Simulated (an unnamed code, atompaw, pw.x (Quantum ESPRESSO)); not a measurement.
# Equation-of-state test of one PAW (atompaw) potential (W)

* Element: W
* Generator: atompaw 4.2.0.5
* Type: PAW
* Functional: PBEsol
* Relativity: scalar-relativistic
* Frozen core: [Xe] 4f14
* Valence charge: 6
* Reference configuration: 5d4 6s1.5 6p0.5
* Partial waves: 6s (bound): rc 2.45 bohr; 6s channel at 1.9 Ry: rc 2.45 bohr; 6p (bound): rc 3.00 bohr; 6p channel at 1.4 Ry: rc 3.00 bohr; 5d (bound): rc 3.00 bohr; 5d channel at 0.1 Ry: rc 3.00 bohr
* Local potential: ultrasoft scheme with l = 3 at 0.5 Ry, radius 2.80 bohr
* Core correction: smooth core density matched at 1.98 bohr
* Augmentation charge: besselshape compensation charge, radius 2.60 bohr; PAW radius 3.00 bohr; waves and projectors: custom rrkj gramschmidtortho

Crystal test: fcc W in pw.x 7.5, no spin, 14³ k-points, Fermi–Dirac smearing 0.01 Ry, cutoffs 40/400 Ry. The reference is all-electron LAPW (unnamed code) with the same functional, mesh and smearing; V0 and B0 come from Birch–Murnaghan fits to the pressures at five volumes. Errors are pseudo minus all-electron; Δ is the rms difference of the E(V) curves that follow from these fits, minima aligned, over ±6 % about the mean V0. Mesh and smearing are coarse, so the numbers serve the comparison and aren't converged zero-temperature values; the lattice is a test structure that the element need not adopt.

All-electron: a0 = 4.000 Å (V0 = 16.00 Å³/atom), B0 = 298.8 GPa.

**Question.** How far does the potential miss the all-electron equation of state?

**Answer.** mean pressure error (GPa): -0.97; a0 (Å): 3.996; a0 error (%): -0.11; B0 error (%): +2.9; Δ (meV/atom): 3.4. The largest radius (3.00 bohr) exceeds half the bond length (2.67 bohr), so the spheres overlap, which is one possible source of error among others.

```
V (Å³/atom)  P all-electron (GPa)  P pseudo (GPa)
     15.195                 17.15           16.46
     15.595                  8.12            7.25
     15.995                  0.14           -0.86
     16.395                 -6.90           -8.00
     16.795                -13.11          -14.29
```

**Question.** At the middle volume, how do free energy and pressure move when the wave cutoff is lowered (ecutrho held at 400 Ry)?

**Answer.**

```csv
cutoff (Ry),shift of F (meV/atom),shift of P (GPa)
18,+21.0,-0.26
24,+10.7,-0.06
32,+2.0,+0.09
```

The run at the middle volume (104 k-points, 7 iterations) took about 5.9 s on one core of a shared host (AMD EPYC 9R45 96-Core Processor, 96 threads, 376 GiB, load 64).
